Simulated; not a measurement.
## Cr, omega (AlB2-type): geometry optimisation

These are results of DFT, RPBE, plane waves (420 eV) with PAW, scalar-relativistic, not measurements. The PAW files were generated under PBE, with cores re-solved for the functional.

k-point mesh 9×9×13, Fermi-Dirac smearing 0.1 eV, no spin polarisation. Cell and atoms relax.

Starting structure:

```
CELL_PARAMETERS angstrom
4.07706 0.00000 0.00000
-2.03853 3.53084 0.00000
0.00000 0.00000 2.49924
ATOMIC_POSITIONS crystal
Cr 0.00000 0.00000 0.00000
Cr 0.33333 0.66667 0.50000
Cr 0.66667 0.33333 0.50000
```

The pressure at the start is 3.7 GPa. By how much does the volume change?

From 11.99 to 12.11 Å³ per atom, 1.0 %. The final cell has a = 4.262 Å, c = 2.309 Å (c/a = 0.542).

How much energy does the relaxation gain?

110.0 meV per atom.

Path of the relaxation (the plane waves are chosen anew near the end, which can shift the energy a little):

| step | E − E(final) (meV/atom) | V (Å³/atom) | P (GPa) | max force (eV/Å) |
| --- | --- | --- | --- | --- |
| 0 | 110.02 | 11.993 | 3.66 | 0.000 |
| 1 | 42.82 | 12.105 | 0.40 | 0.000 |
| 2 | 2.89 | 11.893 | 4.00 | 0.000 |
| 3 | 0.82 | 12.182 | -1.49 | 0.000 |
| 4 | 0.38 | 12.101 | -0.03 | 0.000 |
| 5 | 0.38 | 12.100 | 0.00 | 0.000 |
| 6 | 0.01 | 12.100 | 0.17 | 0.000 |
| 7 | 0.01 | 12.110 | -0.02 | 0.000 |
| 8 | 0.00 | 12.110 | -0.02 | 0.000 |

Spin polarisation is off here; a magnetic state may lie lower.

Run time: the RPBE relaxation behind this (3 atoms in its input) needed 10 s on 2 threads of Intel Xeon 6975P-C (Granite Rapids). The host was shared, and the program was a development build.
